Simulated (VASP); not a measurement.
Crystal: BeTe.

```xyz
2
Lattice="3.4742 0.0000 0.0000 0.0000 3.4742 0.0000 0.0000 0.0000 3.4742" Properties=species:S:1:pos:R:3 pbc="T T T"
Be    1.7371    1.7371    1.7371
Te    0.0000    0.0000    0.0000
```

The cell was built by a generator and needn't be a form met in nature.

- Program: VASP 6.6.1
- Task: relaxation of cell and atoms
- Functional: PBE
- Potentials or basis: VASP PAW PBE potentials, release 64 (Be, Te)
- Cutoff: 520 eV
- k mesh: 5 × 5 × 5
- Occupations: gaussian, width 0.15 eV
- Spin: no spin polarisation

At the start: pressure -5.2 GPa; volume 20.97 Å³/atom.

Where does the relaxation end?

Over 3 steps the energy falls by 44.0 meV/atom and the volume is 18.68 Å³/atom (-10.9 %); space group Pm-3m (No. 221, to 0.05 Å).

The path:
| step | energy change (eV) | largest force (eV/Å) | pressure (GPa) | volume (Å³) |
| --- | --- | --- | --- | --- |
| 1 | 0.0000 | 0.0000 | -5.24 | 41.93 |
| 2 | -0.0865 | 0.0000 | -0.97 | 37.91 |
| 3 | -0.0880 | 0.0000 | 0.00 | 37.36 |

Final structure:
```xyz
2
Lattice="3.3430 0.0000 0.0000 0.0000 3.3430 0.0000 0.0000 0.0000 3.3430" Properties=species:S:1:pos:R:3 pbc="T T T"
Be    1.6715    1.6715    1.6715
Te    0.0000    0.0000    0.0000
```

Caveat: the k mesh is coarse (spacing up to 0.36 Å⁻¹), so the values aren't converged.

The PBE cell relaxation behind this (2 atoms in its input) needed 3 s of wall time on one MPI rank of Intel Xeon 6975P-C (Granite Rapids). Launch command: `mpirun -np 1 vasp_std > vasp.out`. The host was shared, so the time is rough.
